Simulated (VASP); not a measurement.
**CdTe in VASP 6.6.1, single-point calculation**

INCAR

```
LREAL = .FALSE.
SIGMA = 0.05
GGA = PE
LWAVE = .FALSE.
NELM = 73
EDIFF = 1E-7
ISIF = 2
LASPH = .TRUE.
NBANDS = 16
ENCUT = 520
IBRION = -1
PREC = Accurate
LCHARG = .FALSE.
NSW = 0
ISMEAR = -1
```

KPOINTS

```
KPOINTS created by Atomic Simulation Environment
0
Gamma
6 6 6
0 0 0
```

POSCAR

```
Cd Te
 1.0000000000000000
    -0.0795542853000000    3.2659999331999998    3.2659999331999998
     3.2659999331999998   -0.0795542853000000    3.2659999331999998
     3.2659999331999998    3.2659999331999998   -0.0795542853000000
 Cd  Te
   1   1
Cartesian
 -0.0151044151085499 -0.0151044151085499 -0.0151044151085499
  1.6282158103835500  1.6282158103835500  1.6282158103835500
```

The recommended PBE PAW datasets give the neutral cell 18 valence electrons.

Command

```
mpirun -np 1 vasp_std
```

Question: How does this run end, and what does it give?

Answer: It converged. Results: gap between bands v and c on the k mesh 0.50 eV; least direct gap on the k mesh 0.50 eV; pressure 0.2 GPa. Band v is the last that the valence electrons fill when counted band by band, and c is the next.

OSZICAR

```
N       E                     dE             d eps       ncg     rms          rms(c)
DAV:   1     0.101071111330E+03    0.10107E+03   -0.83647E+03  1032   0.975E+02
DAV:   2    -0.130306241118E+01   -0.10237E+03   -0.97148E+02  1248   0.235E+02
DAV:   3    -0.500146944909E+01   -0.36984E+01   -0.36941E+01  1280   0.463E+01
DAV:   4    -0.503717344961E+01   -0.35704E-01   -0.35703E-01  1568   0.392E+00
DAV:   5    -0.503726432877E+01   -0.90879E-04   -0.90879E-04  1328   0.186E-01    0.496E+00
DAV:   6    -0.481360942766E+01    0.22365E+00   -0.37991E-01  1192   0.701E+00    0.416E+00
DAV:   7    -0.479818351449E+01    0.15426E-01   -0.10324E-01  1216   0.204E+00    0.163E+00
DAV:   8    -0.479915818418E+01   -0.97467E-03   -0.99826E-03  1144   0.111E+00    0.448E-01
DAV:   9    -0.479951550376E+01   -0.35732E-03   -0.98635E-04  1216   0.312E-01    0.965E-02
DAV:  10    -0.479957249742E+01   -0.56994E-04   -0.10999E-04  1296   0.101E-01    0.550E-02
DAV:  11    -0.479961549338E+01   -0.42996E-04   -0.82887E-05  1200   0.536E-02    0.374E-02
DAV:  12    -0.479961454061E+01    0.95278E-06   -0.31795E-06  1280   0.129E-02    0.214E-02
DAV:  13    -0.479961438127E+01    0.15934E-06   -0.78700E-07  1280   0.404E-03    0.113E-02
DAV:  14    -0.479961449017E+01   -0.10890E-06   -0.62388E-07  1216   0.425E-03    0.587E-03
DAV:  15    -0.479961453658E+01   -0.46414E-07   -0.47716E-08  1048   0.183E-03
   1 F= -.47996145E+01 E0= -.47995928E+01  d E =-.435568E-04
```

Standard output (part)

```
POSCAR found type information on POSCAR CdTe
 POSCAR found :  2 types and       2 ions
 LDA part: xc-table for (Slater+PW92), standard interpolation
 POSCAR, INCAR and KPOINTS ok, starting setup
 WAVECAR not read
 entering main loop
```

On sound settings PBE gives a gap of 0.50 eV on its mesh and a pressure of 0.2 GPa for the intended cell.

Timing: the VASP run behind this (2 atoms in its input) needed 44 s of wall time on one MPI rank of Intel Xeon Platinum 8488C. The host was shared, so the time is rough.
